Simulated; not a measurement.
Start of a relaxation of Cu4Sn3:

```cif
data_structure
_symmetry_space_group_name_H-M 'P 1'
_symmetry_Int_Tables_number 1
_cell_length_a 7.5000
_cell_length_b 7.5000
_cell_length_c 5.2900
_cell_angle_alpha 90.000
_cell_angle_beta 90.000
_cell_angle_gamma 120.000
_cell_volume 257.70
loop_
_atom_site_label
_atom_site_type_symbol
_atom_site_fract_x
_atom_site_fract_y
_atom_site_fract_z
_atom_site_occupancy
Cu1 Cu 0.00000 0.33333 0.25000 1
Cu2 Cu 0.00000 0.33333 0.75000 1
Cu3 Cu 0.66667 0.66667 0.75000 1
Cu4 Cu 0.66667 0.66667 0.25000 1
Cu5 Cu 0.33333 0.00000 0.25000 1
Cu6 Cu 0.33333 0.00000 0.75000 1
Cu7 Cu 0.66667 0.33333 0.00000 1
Cu8 Cu 0.33333 0.66667 0.00000 1
Sn1 Sn 0.33333 0.33333 0.00000 1
Sn2 Sn 0.00000 0.66667 0.00000 1
Sn3 Sn 0.66667 0.00000 0.00000 1
Sn4 Sn 0.66667 0.33333 0.50000 1
Sn5 Sn 0.33333 0.66667 0.50000 1
Sn6 Sn 0.00000 0.00000 0.50000 1
```

Computed with DFT PBE, scalar-relativistic, plane waves, PAW. Cutoff 420 eV, Gaussian smearing, Γ-centred meshes. Cell and atoms relax first on a coarse mesh, the cell is then made exact in the group found at 0.06 to 0.08 Å, and last on a converged mesh; the steps can't lower the symmetry of their start. No spin polarisation.

A guess keeps its type if space group and coordination stay and the shape of the cell changes little (axis ratios within about 15 %, angles within 6°); the volume may change.

Task: Does it keep its structure type, or change into something else?

Result: It keeps its type. The symmetry stays P-62m (No. 189). The volume per atom shrinks by 1.9 %, from 18.4 to 18.1 Å³. The shortest distance goes from 2.50 Å (Cu–Sn) to 2.61 Å (Cu–Cu). The ratio c/a of the conventional cell changes by a factor of 1.00. Counting neighbours within 15 % of an atom's shortest distance, the start has Cu 10/11, Sn 6/8 and the end Cu 10/11, Sn 6/8.

The last run used a 6×6×6 mesh for its 14-atom cell and Gaussian smearing of 0.10 eV. A later test with randomly moved atoms came back to the same energy, though modes that don't fit the test's cell weren't probed.

In counts of neighbours, a slash parts the counts of unlike sites.

Of two of the runs behind this (PBE cell relaxation; inputs of 14 atoms), the shorter took 74 s of wall time and the longer 6.2 min, on one thread of Intel Xeon 6975P-C (Granite Rapids). Launch command: `dft run input.yaml --threads 1 --pin off --max-ram 2560MiB --backend cpu --events-out ev --progress --plain --runs-dir out`. The hosts were shared with other jobs. The program was a development build.
